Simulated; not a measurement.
**Structures of B₃C: which is lowest?**

Plane-wave DFT with scalar-relativistic PAW potentials, cutoff 420 eV, Γ-centred meshes chosen by cell and gap, Gaussian smearing with energies taken to zero width. Every cell was relaxed (cell and atoms) in a run of its own, within the symmetry of its start. Functional: PBE.

Relaxed structures (starts from databases or built by putting these elements on another compound's sites):
A. P6_3/mcm, 8 atoms in the computed cell, a = 3.374 Å, c = 5.262 Å; sites (symmetry × multiplicity) B m2m × 6, C -3.m × 2; start: built
B. R-3c, 8 atoms in the computed cell, a = 4.097 Å, c = 9.987 Å; sites (symmetry × multiplicity) B .2 × 18, C -3. × 6; start: built

Q: Rank them by energy. Could pressure change the order?

A:
| structure | group | E − E(lowest) (meV/atom) | V (Å³/atom) | gap on mesh (eV) |
| --- | --- | --- | --- | --- |
| B | R-3c | 0.0 | 6.05 | 0.00 |
| A | P6_3/mcm | 28.2 | 6.49 | 0.00 |

B is lowest, 28 meV/atom under A. The lowest is also the densest of these, so pressure wouldn't bring one of the others in at first order. Other structures may lie lower than all of these, and vibrations aren't counted.

Of two timed runs behind this (PBE cell relaxation; inputs of 8 atoms), the shorter took 41 s of wall time and the longer 1.9 min, on one thread of Arm Neoverse V2. Launch command: `dft run input.yaml --threads 1 --pin off --max-ram 2560MiB --backend cpu --events-out ev --progress --plain --runs-dir out`. The hosts were shared, and the program was a development build.
